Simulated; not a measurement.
# NiAs-type LuBi

Computed with an electronic-structure code (plane waves, PAW, 420 eV cutoff): PBEsol, scalar-relativistic, no spin polarisation, Γ-centred 8×8×6 mesh, 0.05 eV Gaussian smearing. The datasets are the program's generated set soft_2.

```
Lu Bi
1.0
     4.33297    0.00000    0.00000
    -2.16648    3.75246    0.00000
     0.00000    0.00000    7.25866
Lu Bi
2 2
Direct
  0.00000 0.00000 0.00000
  0.00000 0.00000 0.50000
  0.33333 0.66667 0.25000
  0.66667 0.33333 0.75000
```

This is a trial structure: such lanthanide and actinide compounds mostly take the rock-salt structure.

**Question.** Which orbitals carry the states at the Fermi level, and how many states are there?

**Answer.** Within 0.1 eV of it: Lu 5d 68 %, Bi 6p 29 % (shares among the projected shells). The density of states at the Fermi level is about 0.55 states/eV per cell, averaged over 0.3 eV.

Density of states (tetrahedra, averaged over 0.3 eV; states/eV per cell of 4 atoms; energy in eV from the Fermi level; projections on Löwdin-orthogonalised atomic orbitals, summed over sites):

```tsv
E	total	Lu 4f	Lu 5d	Bi 6p	Lu 6s	Bi 6s
-5.50	83.9	83.6	0.0	0.1	0.0	0.0
-5.20	9.5	9.5	0.0	0.0	0.0	0.0
-4.90	0.0	0.0	0.0	0.0	0.0	0.0
-4.60	0.4	0.0	0.1	0.2	0.1	0.0
-4.30	1.7	0.0	0.3	0.9	0.3	0.0
-4.00	2.4	0.0	0.5	1.4	0.4	0.1
-3.70	3.2	0.0	0.6	2.0	0.5	0.1
-3.40	2.2	0.0	0.4	1.4	0.3	0.1
-3.10	1.7	0.0	0.4	1.1	0.2	0.0
-2.80	1.2	0.0	0.3	0.7	0.1	0.0
-2.50	2.0	0.0	0.5	1.3	0.1	0.0
-2.20	3.2	0.0	0.8	2.1	0.1	0.0
-1.90	4.2	0.0	1.3	2.7	0.1	0.0
-1.60	8.3	0.0	3.0	5.0	0.1	0.0
-1.30	4.4	0.0	1.7	2.6	0.0	0.0
-1.00	2.5	0.0	0.9	1.5	0.0	0.0
-0.70	1.4	0.0	0.6	0.8	0.0	0.0
-0.40	0.7	0.0	0.3	0.4	0.0	0.0
-0.10	0.5	0.0	0.3	0.2	0.0	0.0
0.20	0.9	0.0	0.7	0.2	0.0	0.0
0.50	1.4	0.0	1.2	0.2	0.0	0.0
0.80	1.7	0.0	1.4	0.2	0.0	0.0
1.10	2.4	0.0	2.0	0.2	0.1	0.0
1.40	2.9	0.0	2.3	0.1	0.2	0.0
1.70	3.6	0.0	2.8	0.2	0.5	0.1
2.00	2.6	0.0	2.1	0.2	0.2	0.0
2.30	5.0	0.0	3.9	0.4	0.3	0.1
2.60	5.8	0.0	4.1	0.4	0.8	0.2
2.90	5.8	0.0	4.3	0.3	0.7	0.2
3.20	5.4	0.0	4.1	0.3	0.6	0.2
3.50	5.3	0.0	3.8	0.5	0.4	0.2
3.80	6.6	0.0	4.2	0.7	0.3	0.4
4.10	3.7	0.0	2.1	0.6	0.2	0.2
4.40	2.5	0.0	1.3	0.4	0.2	0.2
4.70	3.7	0.0	1.9	0.7	0.2	0.2
5.00	2.5	0.0	1.0	0.6	0.1	0.1
```

Formal charges Lu³⁺, Bi³⁻ balance and leave closed shells on every ion, yet the run finds no gap: the anions' valence bands overlap the cations' empty bands by 1.4 eV on the mesh. A better functional would shrink the overlap, but with one this large it would likely leave a semimetal or metal.

Scalar-relativistic only: spin–orbit splittings of the heavy atoms' levels are missing.

Run time: the PBEsol single point behind this (4 atoms in its input) took 43 s (wall time) on 4 threads (processor not recorded). The program was a development build.
